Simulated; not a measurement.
The calculation used DFT PBE, scalar-relativistic, plane waves, PAW. Each cell gets a short relaxation within its symmetry: 420 eV, a coarse mesh through Γ, smearing of 0.2 eV, at most 16 steps to 0.08 eV/Å and 0.8 GPa. No spin polarisation. Energies are free energies per atom, good to about 0.1 eV/atom between metallic cells, end volumes are rough, and groups of ends are read at 0.1 Å.

Two trial cells of TaIr₂PtAu₃, not yet relaxed:

A.

```
Ta Ir Pt Au
1.0
     2.58316    1.49139    4.43037
    -2.58316    1.49139    4.43037
     0.00000   -2.98277    4.43037
Ta Ir Pt Au
1 2 1 3
Direct
  0.50000 0.50000 0.50000
  0.22144 0.22144 0.22144
  0.77856 0.77856 0.77856
  0.00000 0.00000 0.00000
  0.00000 0.50000 0.50000
  0.50000 0.50000 0.00000
  0.50000 0.00000 0.50000
```

B.

```
Ta Ir Pt Au
1.0
     2.67756    1.54589    5.64216
    -2.67756    1.54589    5.64216
     0.00000   -3.09178    5.64216
Ta Ir Pt Au
1 2 1 3
Direct
  0.00000 0.00000 0.00000
  0.24832 0.24832 0.24832
  0.75168 0.75168 0.75168
  0.50000 0.50000 0.50000
  0.00000 0.00000 0.50000
  0.50000 0.00000 0.00000
  0.00000 0.50000 0.00000
```

Question: Does the order of the two change on relaxation?

Answer: As given, A is lower by 0.56 eV/atom. Relaxed, both fall into the same structure. A goes from R-3m at 14.6 Å³/atom to R-3m at 17.5 Å³/atom and gains 3.09 eV/atom. B goes from R-3m at 20.0 Å³/atom to R-3m at 17.5 Å³/atom and gains 3.64 eV/atom. The closest pair in A goes from Ir–Au at 2.11 Å to Ir–Pt, Pt–Au and Au–Au at 2.67 Å. The closest pair in B goes from Ir–Au at 2.07 Å to Ir–Pt at 2.67 Å. At the end, in A: around Ta lie 6 Au at 2.92 Å and 6 Ir at 3.09 Å; Ir has 1 Pt at 2.67 Å, 3 Au at 2.76 Å, 3 Ta at 3.09 Å and 3 Ir at 3.11 Å; around Pt lie 2 Ir at 2.67 Å and 6 Au at 2.67 Å; Au is surrounded by 2 Pt at 2.67 Å, 4 Au at 2.67 Å, 2 Ir at 2.76 Å and 2 Ta at 2.92 Å. The lowest end among all the guesses of this search lies 0.49 eV/atom under the better of the two.

Spin–orbit coupling, which can matter for Au, Ir, Pt and Ta, is left out.

Of two of the runs behind this (PBE cell relaxation; inputs of 7 atoms), the shorter needed 48 s of wall time and the longer 84 s, on one thread of Arm Neoverse V1. Launch command: `dft run input.yaml --threads 1 --pin off --max-ram 2560MiB --backend cpu --events-out ev --progress --plain --runs-dir out`. The hosts were shared, so the times are rough. The program was a development build.
